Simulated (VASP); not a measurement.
# Pd (an interface model) in VASP: further runs

The runs below take Pd (an interface model) through relaxation of cell and atoms, single point, with PBE.

Everything below comes from runs of VASP 6.6.1. Logs are shortened: lines on timing, memory, paths and dates and some standing lists are left out, and cuts for length are marked.

## Step 1: The structure

The cell holds a interface, 6 atoms: a = 2.786 Å, b = 2.786 Å, c = 13.646 Å, α = 90.00°, β = 90.00°, γ = 120.00°.

The cell was built by a generator and needn't be a form met in nature.

## Step 2: Relaxation of cell and atoms, PBE

INCAR

```
SYSTEM = Pd
PREC = Accurate
ENCUT = 700
EDIFF = 1E-6
ISMEAR = 1
SIGMA = 0.1
LREAL = .FALSE.
LASPH = .TRUE.
NELM = 120
ALGO = Normal
ISIF = 3
LWAVE = .FALSE.
LCHARG = .FALSE.
GGA = PE
IBRION = 2
NSW = 90
EDIFFG = -0.01
LATTICE_CONSTRAINTS = .FALSE. .FALSE. .TRUE.
KPAR = 2
```

KPOINTS

```
Automatic mesh
0
G
  19 19 6
  0 0 0
```

POSCAR

```
Pd
1.0
    2.7855623000      0.0000000000      0.0000000000
   -1.3927812000      2.4123677800      0.0000000000
    0.0000000000      0.0000000000     13.6464133700
Pd
6
Direct
    0.0000000000      0.0000000000      0.0000000000
    0.3333330000      0.6666670000      0.1666666500
    0.6666670000      0.3333330000      0.3333333100
    0.0000000000      0.0000000000      0.4999999600
    0.6666670000      0.3333330000      0.6666666200
    0.3333330000      0.6666670000      0.8333332700
```

Potentials or basis: VASP PAW PBE potentials, release 64 (Pd).

Run with:

```bash
> cat potpaw_PBE.64/Pd/POTCAR > POTCAR
> mpirun -np 2 vasp_std > vasp.out
```

OUTCAR:

```text
SYSTEM = Pd
   PREC = Accurate
   ENCUT = 700
   EDIFF = 1E-6
   ISMEAR = 1
   LREAL = .FALSE.
   LASPH = .TRUE.
   NELM = 120
   ISIF = 3
   GGA = PE
   IBRION = 2
   NSW = 90
   EDIFFG = -0.01

 ion  position               nearest neighbor table
   1  0.000  0.000  0.000-   2 2.79   6 2.79   2 2.79   2 2.79   6 2.79   6 2.79
   2  0.333  0.667  0.167-   1 2.79   3 2.79   3 2.79   1 2.79   1 2.79   3 2.79
   3  0.667  0.333  0.333-   4 2.79   2 2.79   2 2.79   4 2.79   4 2.79   2 2.79
   4  0.000  0.000  0.500-   3 2.79   5 2.79   3 2.79   3 2.79   5 2.79   5 2.79
   5  0.667  0.333  0.667-   6 2.79   6 2.79   4 2.79   4 2.79   4 2.79   6 2.79
   6  0.333  0.667  0.833-   5 2.79   5 2.79   1 2.79   1 2.79   1 2.79   5 2.79

  LATTYP: Found a hexagonal cell.
 ALAT       =     2.7855623000
 C/A-ratio  =     4.8989797751

  Lattice vectors:

 A1 = (   2.7855623000,   0.0000000000,   0.0000000000)
 A2 = (  -1.3927812000,   2.4123677800,   0.0000000000)
 A3 = (   0.0000000000,   0.0000000000,  13.6464133700)

Analysis of symmetry for initial positions (statically):
=====================================================================
 Subroutine PRICEL returns:
 Original cell was already a primitive cell.

 Routine SETGRP: Setting up the symmetry group for a
 hexagonal supercell.

 Subroutine GETGRP returns: Found 24 space group operations
 (whereof 12 operations were pure point group operations)
 out of a pool of 24 trial point group operations.

The static configuration has the point symmetry D_3h.
 The point group associated with its full space group is D_6h.

Analysis of symmetry for dynamics (positions and initial velocities):
=====================================================================
 Subroutine PRICEL returns:
 Original cell was already a primitive cell.

 Routine SETGRP: Setting up the symmetry group for a
 hexagonal supercell.

 Subroutine GETGRP returns: Found 24 space group operations
 (whereof 12 operations were pure point group operations)
 out of a pool of 24 trial point group operations.

The dynamic configuration has the point symmetry D_3h.
 The point group associated with its full space group is D_6h.

 Subroutine INISYM returns: Found 24 space group operations
 (whereof 12 operations are pure point group operations),
 and found     1 'primitive' translations

----------------------------------------------------------------------------------------

                                     Primitive cell

  volume of cell :      91.7012

  direct lattice vectors                    reciprocal lattice vectors
     2.785562300  0.000000000  0.000000000     0.358993945  0.207265253  0.000000000
    -1.392781200  2.412367780  0.000000000     0.000000000  0.414530491  0.000000000
     0.000000000  0.000000000 13.646413370     0.000000000  0.000000000  0.073279328

  length of vectors
     2.785562300  2.785562381 13.646413370     0.414530503  0.414530491  0.073279328

  position of ions in fractional coordinates (direct lattice)
     0.000000000  0.000000000  0.000000000
     0.333333000  0.666667000  0.166666650
     0.666667000  0.333333000  0.333333310
     0.000000000  0.000000000  0.499999960
     0.666667000  0.333333000  0.666666620
     0.333333000  0.666667000  0.833333270

  ion indices of the primitive-cell ions
   primitive index   ion index
                 1           1
                 2           2
                 3           3
                 4           4
                 5           5
                 6           6

----------------------------------------------------------------------------------------

 KPOINTS: Automatic mesh

Automatic generation of k-mesh.
 Grid dimensions read from file:
 generate k-points for:   19   19    6

 Generating k-lattice:

  Cartesian coordinates                     Fractional coordinates (reciprocal lattice)
     0.018894418  0.010908698  0.000000000     0.052631579 -0.000000000  0.000000000
     0.000000000  0.021817394  0.000000000     0.000000000  0.052631579  0.000000000
     0.000000000  0.000000000  0.012213221     0.000000000  0.000000000  0.166666667

  Length of vectors
     0.021817395  0.021817394  0.012213221

  Shift w.r.t. Gamma in fractional coordinates (k-lattice)
     0.000000000  0.000000000  0.000000000

 Subroutine IBZKPT returns following result:
 ===========================================

 Found    160 irreducible k-points:

 Following reciprocal coordinates:
            Coordinates               Weight
  0.000000  0.000000  0.000000      1.000000
  0.052632 -0.000000  0.000000      6.000000
  0.105263 -0.000000  0.000000      6.000000
  0.157895 -0.000000  0.000000      6.000000
  0.210526  0.000000  0.000000      6.000000
  0.263158  0.000000  0.000000      6.000000
[... 16 lines left out ...]
  0.263158  0.105263  0.000000     12.000000
  0.315789  0.105263  0.000000     12.000000
 [... further k-points ...]
   k-points           NKPTS =    160   k-points in BZ     NKDIM =    160   number of bands    NBANDS=     36
   number of dos      NEDOS =    301   number of ions     NIONS =      6
   total plane-waves  NPLWV =  69120
   dimension x,y,z NGX =    24 NGY =   24 NGZ =  120
   dimension x,y,z NGXF=    48 NGYF=   48 NGZF=  240
   ions per type =               6
   NGX,Y,Z   is equivalent  to a cutoff of  14.32, 14.32, 14.62 a.u.
   NGXF,Y,Z  is equivalent  to a cutoff of  28.65, 28.65, 29.24 a.u.
 SYSTEM =  Pd
   PREC   = accura    normal or accurate (medium, high low for compatibility)
   ISTART =      0    job   : 0-new  1-cont  2-samecut
   ICHARG =      2    charge: 1-file 2-atom 10-const
   ISPIN  =      1    spin polarized calculation?
   LNONCOLLINEAR =      F non collinear calculations
   LSORBIT =      F    spin-orbit coupling
   LASPH  =      T    aspherical Exc in radial PAW
   ENCUT  =  700.0 eV  51.45 Ry    7.17 a.u.   6.01  6.01 29.44*2*pi/ulx,y,z
   NELM   =    120;   NELMIN=  2; NELMDL= -5     # of ELM steps
   EDIFF  = 0.1E-05   stopping-criterion for ELM
   LREAL  =      F    real-space projection
   EDIFFG = -.1E-01   stopping-criterion for IOM
   NSW    =     90    number of steps for IOM
   IBRION =      2    ionic relax: 0-MD 1-quasi-New 2-CG
   NFREE  =      1    steps in history (QN), initial steepest desc. (CG)
   ISIF   =      3    stress and relaxation
   ISYM   =      2    0-nonsym 1-usesym 2-fastsym
   POTIM  = 0.5000    time-step for ionic-motion
   TEBEG  =    0.0;   TEEND  =   0.0 temperature during run
   PSTRESS=    0.0 pullay stress
   NELECT =      60.0000    total number of electrons
   NUPDOWN=      -1.0000    fix difference up-down
   EMIN   =  10.00;   EMAX   =-10.00  energy-range for DOS
   EFERMI =   0.00;   METHOD = LEGACY
   ISMEAR =     1;   SIGMA  =   0.10  broadening in eV -4-tet -1-fermi 0-gaus
   EFERMI_NEDOS =   21; number of points for ismear=-14 and -15
   IALGO  =     38    algorithm
   IMIX   =      4    mixing-type and parameters
     AMIX     =   0.40;   BMIX     =  1.00
     AMIX_MAG =   1.60;   BMIX_MAG =  1.00
  volume/ion in A,a.u.               =      15.28       103.14
  Fermi-wavevector in a.u.,A,eV,Ry     =   1.421238  2.685751 27.482662  2.019919
  Thomas-Fermi vector in A             =   2.542069
   LORBIT       =      0    0 simple, 1 ext, 2 COOP (PROOUT), +10 PAW based schemes
   GGA     = PE    functional components
   LHFCALC =     F    Hartree Fock is set to
   AEXX    =    0.0000 exact exchange contribution
   IVDW    =     0    specifies the selected vdW correction
   LEPSILON=     F    determine dielectric tensor
   LRPA    =     F    only Hartree local field effects (RPA)
 conjugate gradient relaxation of ions
 non-spin polarized calculation
 Methfessel and Paxton  Order N= 1 SIGMA  =   0.10
  energy-cutoff  :      700.00
  volume of cell :       91.70
 maximum number of plane-waves:      3912
   NGX = 13   NGY = 13   NGZ = 59

--------------------------------------- Ionic step        1  -------------------------------------------

 number of electron      60.0000001 magnetization

 Free energy of the ion-electron system (eV)
  ---------------------------------------------------
  ext. energy  EPLUGINS =         0.00000000
  ---------------------------------------------------
  free energy    TOTEN  =       -31.23744040 eV

  energy without entropy =      -31.23710482  energy(sigma->0) =      -31.23732854

------------------------ aborting loop because EDIFF is reached ----------------------------------------

  FORCE on cell =-STRESS in cart. coord.  units (eV):
  Direction    XX          YY          ZZ          XY          YZ          ZX
  --------------------------------------------------------------------------------------
  -------------------------------------------------------------------------------------
  Total        0.0307102      0.0307102      0.5223254     -0.0000000      0.0000000     -0.0000000
  in kB        0.5365601      0.5365602      9.1259228     -0.0000000      0.0000000     -0.0000000
  external PRESSURE =       3.3996810 kB  Pullay stress =       0.0000000 kB

 VOLUME and BASIS-vectors are now :
 -----------------------------------------------------------------------------
  energy-cutoff  :      700.00
  volume of cell :       91.70
      direct lattice vectors                 reciprocal lattice vectors
     2.785562300  0.000000000  0.000000000     0.358993945  0.207265253  0.000000000
    -1.392781200  2.412367780  0.000000000     0.000000000  0.414530491  0.000000000
     0.000000000  0.000000000 13.646413370     0.000000000  0.000000000  0.073279328
[... 81 lines left out ...]
 POSITION                                       TOTAL-FORCE (eV/Angst)
 -----------------------------------------------------------------------------------
     -0.00000      0.00000      0.00000        -0.000000      0.000000      0.000000
     -0.00000      1.60825      2.28743        -0.000000     -0.000000      0.021949
      1.39278      0.80412      4.56441         0.000000      0.000000     -0.021949
     -0.00000      0.00000      6.85184        -0.000000     -0.000000      0.000000
      1.39278      0.80412      9.13927         0.000000      0.000000      0.021949
     -0.00000      1.60825     11.41625        -0.000000     -0.000000     -0.021949
 -----------------------------------------------------------------------------------
    total drift:                                0.000000     -0.000000      0.000560

  FREE ENERGIE OF THE ION-ELECTRON SYSTEM (eV)
  ---------------------------------------------------
  free  energy   TOTEN  =       -31.2389871619 eV

  energy  without entropy=      -31.2380054172  energy(sigma->0) =      -31.23865991

--------------------------------------- Ionic step        4  -------------------------------------------

 number of electron      60.0000003 magnetization

 Free energy of the ion-electron system (eV)
  ---------------------------------------------------
  ext. energy  EPLUGINS =         0.00000000
  ---------------------------------------------------
  free energy    TOTEN  =       -31.23907442 eV

  energy without entropy =      -31.23812871  energy(sigma->0) =      -31.23875919

 E-fermi :   9.1387     XC(G=0): -12.9398

 val. band max:        9.1376106171   @ k =   0.4737  -0.0000   0.0000
 cond. band min:       9.1393558114   @ k =   0.3684   0.2105   0.1667
 fundamental gap:      0.0017451943
 Fermi energy:         9.1386532339

 k-point     1 :       0.0000    0.0000    0.0000
  band No.  band energies     occupation
      1       2.2939      2.00000
      2       3.1808      2.00000
      3       3.1931      2.00000
      4       4.1367      2.00000
      5       4.2167      2.00000
      6       4.2180      2.00000
[... 925 lines left out ...]
     35      12.7365      0.00000
     36      16.7059      0.00000

 [... further k-points ...]

------------------------ aborting loop because EDIFF is reached ----------------------------------------

  FORCE on cell =-STRESS in cart. coord.  units (eV):
  Direction    XX          YY          ZZ          XY          YZ          ZX
  --------------------------------------------------------------------------------------
  -------------------------------------------------------------------------------------
  Total       -0.2500076     -0.2500076     -0.0218254      0.0000000     -0.0000000      0.0000000
  in kB       -4.3515870     -4.3515872     -0.3798895      0.0000001     -0.0000000      0.0000000
  external PRESSURE =      -3.0276879 kB  Pullay stress =       0.0000000 kB

 VOLUME and BASIS-vectors are now :
 -----------------------------------------------------------------------------
  energy-cutoff  :      700.00
  volume of cell :       92.05
      direct lattice vectors                 reciprocal lattice vectors
     2.785562300  0.000000000  0.000000000     0.358993945  0.207265253  0.000000000
    -1.392781200  2.412367780  0.000000000     0.000000000  0.414530491  0.000000000
     0.000000000  0.000000000 13.698078299     0.000000000  0.000000000  0.073002941

 POSITION                                       TOTAL-FORCE (eV/Angst)
 -----------------------------------------------------------------------------------
      2.78556      0.00000      0.00000        -0.000000      0.000000      0.000000
     -0.00000      1.60825      2.28772        -0.000000     -0.000000      0.005243
      1.39278      0.80412      4.56132         0.000000      0.000000     -0.005243
      2.78556      0.00000      6.84904         0.000000     -0.000000      0.000000
      1.39278      0.80412      9.13676         0.000000      0.000000      0.005243
     -0.00000      1.60825     11.41036         0.000000     -0.000000     -0.005243
 -----------------------------------------------------------------------------------
    total drift:                                0.000000     -0.000000      0.000560

  FREE ENERGIE OF THE ION-ELECTRON SYSTEM (eV)
  ---------------------------------------------------
  free  energy   TOTEN  =       -31.2390744241 eV

  energy  without entropy=      -31.2381287105  energy(sigma->0) =      -31.23875919

 reached required accuracy - stopping structural energy minimisation
```

Wall time 6.5 min (2 MPI ranks of Intel Xeon 6975P-C (Granite Rapids), shared host); peak memory 0.67 GiB.

Results:

| Quantity | Value |
| --- | --- |
| Free energy | -31.2391 eV |
| Relaxed volume | 15.34 Å³/atom |
| Relaxed cell | a = 2.786 Å, b = 2.786 Å, c = 13.698 Å, α = 90.00°, β = 90.00°, γ = 120.00° |
| Space group after relaxing (to 0.05 Å) | P6_3/mmc (No. 194) |
| Energy gained by relaxing | 0.3 meV/atom |
| Ionic steps | 4 |
| Pressure after relaxing | -0.3 GPa |
| Largest force after relaxing | 0.005 eV/Å |
| Band gap on the k mesh | none (metal or under the smearing width) |

Forces in eV/Å, atoms in the order of the input:
```
Pd   0.000  0.000  0.000
Pd   0.000  0.000  0.005
Pd   0.000  0.000 -0.005
Pd   0.000  0.000  0.000
Pd   0.000  0.000  0.005
Pd   0.000  0.000 -0.005
```

Step by step:
| step | energy change (eV) | largest force (eV/Å) | pressure (GPa) | volume (Å³) |
| --- | --- | --- | --- | --- |
| 1 | 0.0000 | 0.0720 | 0.34 | 91.70 |
| 2 | -0.0015 | 0.0216 | -0.36 | 92.09 |
| 3 | -0.0015 | 0.0219 | -0.37 | 92.09 |
| 4 | -0.0016 | 0.0052 | -0.30 | 92.05 |

Final structure:
```
Pd
1.0
     2.78556    0.00000    0.00000
    -1.39278    2.41237    0.00000
     0.00000    0.00000   13.69808
Pd
6
Cartesian
  2.7856 0.0000 0.0000
  0.0000 1.6082 2.2877
  1.3928 0.8041 4.5613
  2.7856 0.0000 6.8490
  1.3928 0.8041 9.1368
  0.0000 1.6082 11.4104
```

## Step 3: Single point, PBE

This run uses another cell than the first one, of 15.34 Å³/atom, 1.004 times its volume.

INCAR

```
PREC = Accurate
ENCUT = 700
EDIFF = 1E-6
ISMEAR = 1
SIGMA = 0.1
LREAL = False
LASPH = True
NELM = 80
ALGO = Normal
ISIF = 2
LWAVE = False
LCHARG = True
GGA = PE
LVHAR = True
KPAR = 2
```

KPOINTS

```
Automatic mesh
0
Gamma
  19 19 6
```

POSCAR

```
Pd                                      
1.0
    2.7855623000      0.0000000000      0.0000000000
   -1.3927812000      2.4123677800      0.0000000000
    0.0000000000      0.0000000000     13.6980782987
  Pd            
     6
Direct
     1.0000000000000000    0.0000000000000000    0.0000000000000000
     0.3333330000000032    0.6666669999999968    0.1670101743812669
     0.6666669999999968    0.3333330000000032    0.3329897856187369
     1.0000000000000000    0.0000000000000000    0.4999999599999967
     0.6666669999999968    0.3333330000000032    0.6670101443812644
     0.3333330000000032    0.6666669999999968    0.8329897456187336
```

Potentials or basis: VASP PAW PBE potentials, release 64 (Pd).

Run with:

```bash
> cat potpaw_PBE.64/Pd/POTCAR > POTCAR
> mpirun -np 2 vasp_std > vasp.out
```

Run time: 2.5 min. Hardware: 2 MPI ranks of Intel Xeon 6975P-C (Granite Rapids), shared host; peak memory 0.66 GiB.

Results (log left out):

| Item | Value |
| --- | --- |
| Free energy | -31.2391 eV |
| Pressure | -0.3 GPa |
| Largest force | 0.005 eV/Å |
| Band gap on the k mesh | none (metal or under the smearing width) |

Forces in eV/Å, atoms in the order of the input:
```
Pd   0.000  0.000  0.000
Pd   0.000  0.000  0.005
Pd   0.000  0.000 -0.005
Pd   0.000  0.000  0.000
Pd   0.000  0.000  0.005
Pd   0.000  0.000 -0.005
```

Stress tensor (GPa, compression positive):
```
-0.42  0.00  0.00
 0.00 -0.42  0.00
 0.00  0.00 -0.03
```

Levels at points of the mesh, in eV from the Fermi level:
| k point | band 27 | band 28 | band 29 | band 30 | band 31 | band 32 | band 33 | band 34 |
| --- | --- | --- | --- | --- | --- | --- | --- | --- |
| (0.00, 0.00, 0.00) | -1.30 | -1.01 | -1.01 | -0.62 | -0.62 | -0.44 | -0.44 | -0.09 |
| (0.00, 0.00, 0.50) | -0.88 | -0.88 | -0.88 | -0.88 | -0.21 | -0.21 | -0.21 | -0.21 |
